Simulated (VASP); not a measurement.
Write the native input for VASP 6.6.1 that does the following.

```
Task                   : single point
Functional             : PBEsol
Potentials or basis    : VASP PAW PBE potentials, release 64 (Tb, Te)
Cutoff                 : 520 eV
k mesh                 : 5 × 5 × 5
Occupations            : gaussian, width 0.05 eV
Spin                   : collinear spin, twin_end start
Starting moments       : [6.38, -0.04] μB
Hubbard terms          : Tb f U = 3.0 eV
Dipole correction      : no
Further INCAR settings : ALGO = Normal; EDIFF = 1e-06; NBANDS = 24
```

The structure of TbTe lies in POSCAR:

```
TbTe
1.0
    0.0000000000      3.0550003100      3.0550003100
    3.0550003100      0.0000000000      3.0550003100
    3.0550003100      3.0550003100      0.0000000000
Tb Te
1 1
Direct
    0.5000000000      0.5000000000      0.5000000000
    0.0000000000      0.0000000000      0.0000000000
```

The cell comes from a database or a generator and needn't be the stable form of this composition.

The input as run:

INCAR

```
PREC = Accurate ; ENCUT = 520
EDIFF = 1E-6 ; ISMEAR = 0
SIGMA = 0.05 ; LREAL = F
LASPH = T ; NELM = 150
ALGO = Normal ; ISIF = 2
LWAVE = F ; LCHARG = F
ISPIN = 2 ; MAGMOM = 6.38 -0.04
LORBIT = 11 ; LMAXMIX = 6
LDAU = T ; LDAUTYPE = 2
LDAUL = 3 -1 ; LDAUU = 3 0
LDAUJ = 0 0 ; LDAUPRINT = 1
GGA = PS ; NBANDS = 24
```

KPOINTS

```
regular mesh
0
Gamma
  5 5 5
```

Potentials or basis: VASP PAW PBE potentials, release 64 (Tb, Te).

The run is started by

```sh
$ cat potpaw_PBE.64/Tb/POTCAR potpaw_PBE.64/Te/POTCAR > POTCAR
$ mpirun -np 1 vasp_std > vasp.out
```

Results of the run:

```json
{
  "Pressure": "0.2 GPa",
  "Band gap on the k mesh": "none (metal or under the smearing width)",
  "Net moment": "5.82 μB per cell",
  "Site moments": "Tb +5.74; Te -0.04 μB",
  "Valence electrons inside the program's atomic spheres": "Tb 16.28; Te 3.53"
}
```

Caveat: the magnetic or orbital state may not be the lowest; the PAW data sets were made with another functional, which shifts forces and pressure a little; spin-orbit coupling is left out, which moves the levels of the heavy elements.

It took 42 s on 1 thread of AMD EPYC 9R45 96-Core Processor (Zen 5), on a shared host, peak memory 0.2 GiB.
